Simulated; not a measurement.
# NaMgAs: the cost of one run

Computed with an electronic-structure code (DFT PBE, scalar-relativistic, plane waves, PAW, unless a step's input says otherwise).

1 further run of the same task is left out (set aside as unsound or not needed).

## (1) Starting point

Symmetry: P4/nmm, No. 129, tetragonal system. Conventional cell: a = 4.422 Å, b = 4.422 Å, c = 7.138 Å, α = 90.00°, β = 90.00°, γ = 90.00°. Around Na (site symmetry 4mm) lie 5 As at 3.07 to 3.25 Å and 4 Mg at 3.32 Å. Mg (site symmetry -4m2) is surrounded by 4 As at 2.73 Å and 4 Mg at 3.13 Å. As (site symmetry 4mm) is surrounded by 4 Mg at 2.73 Å and 5 Na at 3.07 to 3.25 Å.

As a file:

```
CELL_PARAMETERS angstrom
4.42200 0.00000 0.00000
0.00000 4.42200 0.00000
0.00000 0.00000 7.13800
ATOMIC_POSITIONS crystal
Na 0.50000 0.00000 0.65390
Na 0.00000 0.50000 0.34610
Mg 0.00000 0.00000 0.00000
Mg 0.50000 0.50000 0.00000
As 0.50000 0.00000 0.22340
As 0.00000 0.50000 0.77660
```

The structure comes from the Crystallography Open Database.

## (2) A distortion that keeps the symmetry

Against the listed cell: strain xx, yy, zz, yz, xz, xy = +0.1, +0.1, -1.4, +0.0, +0.0, +0.0 %; atoms moved by 0.06 Å root mean square, at most 0.10 Å.

File input.yaml:

```yaml
crystal:
  lattice:
    - [4.42606824, 0.0, 0.0]
    - [0.0, 4.42606824, 0.0]
    - [0.0, 0.0, 7.03749696]
  atoms:
    - { symbol: Na, position: [0.5, 0.0, 0.6560790863] }
    - { symbol: Na, position: [0.0, 0.5, 0.3439209137] }
    - { symbol: Mg, position: [0.0, 0.0, 0.0] }
    - { symbol: Mg, position: [0.5, 0.5, 0.0] }
    - { symbol: As, position: [0.5, 0.0, 0.2377951298] }
    - { symbol: As, position: [0.0, 0.5, 0.7622048702] }
basis:
  ecutwfc: 420
kpoints:
  mp_grid: { grid: [6, 6, 4] }
hamiltonian:
  xc: pbe
scf:
  occupations: { method: gaussian, width: 0.02 }
output:
  forces: true
  stress: true
  eigenvalues: true
  populations: true
```

Run with:

```console
$ dft run input.yaml --threads 1 --pin off --max-ram 1331MiB --backend cpu --events-out ev --progress --plain --runs-dir out
```

What time and memory should one allow on 1 thread of an Arm CPU, shared host?

About 21 s, with a peak of 0.42 GiB.
